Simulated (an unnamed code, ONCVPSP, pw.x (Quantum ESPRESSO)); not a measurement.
## Equation-of-state test of one ONCV potential (Cu (Z = 29))

| Quantity | Value |
| --- | --- |
| Element | Cu (Z = 29) |
| Generator | ONCVPSP 4.0.1.1 (patched build) |
| Type | optimised norm-conserving Vanderbilt (ONCV) |
| Functional | LDA (Perdew-Wang 92) |
| Relativity | scalar-relativistic |
| Frozen core | [Ar] |
| Valence charge | 11 |
| Reference configuration | 3d10 4s1 |
| Partial waves | 4s: rc 2.50 bohr, ncon 4, nbas 8, qcut 2.4 1/bohr, 3 projectors, debl 2.1 Ha; p scattering state at 0.04 Ha: rc 2.50 bohr, ncon 4, nbas 9, qcut 3.7 1/bohr, 2 projectors, debl 1.7 Ha; 3d: rc 1.20 bohr, ncon 3, nbas 8, qcut 11.9 1/bohr, 2 projectors, debl 3.9 Ha |
| Local potential | polynomial inside 0.90 bohr (lpopt 1, dvloc0 0 Ha) |
| Core correction | Teter function, fcfact 2.25, rcfact 1.5 |

In the p channel the program set the typed energies aside and used 0.050, 1.750 Ha.

Atomic tests: cutoffs needed: 59 Ha and 66 Ha (the cutoffs (Ha) at which the residual kinetic energy of the hardest occupied pseudo-wave falls to 1 and 0.1 mHa per electron); ghost test: no bound ghost flagged; GHOST(+) flagged for p at 84.5 eV, s at 86.2 eV; configuration tests: 1 of 4 tests not solved or not reliable.

Crystal test: bcc Cu in pw.x 7.5, no spin, 16³ k-points, Fermi–Dirac smearing 0.01 Ry, cutoffs 155/620 Ry. The reference is all-electron LAPW (unnamed code) with the same functional, mesh and smearing; V0 and B0 come from Birch–Murnaghan fits to the pressures at five volumes. Errors are pseudo minus all-electron; Δ is the rms difference of the E(V) curves that follow from these fits, minima aligned, over ±6 % about the mean V0. Mesh and smearing are coarse, so the numbers serve the comparison and aren't converged zero-temperature values; the lattice is a test structure that the element need not adopt.

```tsv
V (Å³/atom)	P all-electron (GPa)	P pseudo (GPa)
10.393	10.69	10.07
10.666	4.87	4.20
10.940	-0.14	-1.09
11.213	-4.45	-5.89
11.487	-8.15	-10.18
```

All-electron: a0 = 2.796 Å (V0 = 10.93 Å³/atom), B0 = 186.3 GPa.

Pseudopotential: mean pressure error (GPa): -1.15; a0 (Å): 2.792; a0 error (%): -0.16; B0 error (%): +9.8; Δ (meV/atom): 2.6. The largest radius (2.50 bohr) exceeds half the bond length (2.29 bohr), so the spheres overlap, which is one possible source of error among others. Atomic configuration tests: 1 of 4 tests not solved or not reliable.

At the middle volume, how do free energy and pressure move when the wave cutoff is lowered (ecutrho kept at four times it)?

```tsv
cutoff (Ry)	shift of F (meV/atom)	shift of P (GPa)
70	+38052.5	-1741.43
93	+5938.4	-526.02
124	+104.6	-22.51
```

The run at the middle volume (145 k-points, 10 iterations) took about 2 min on one core of a shared host (Neoverse-N1, 64 threads, 124 GiB, load 46).
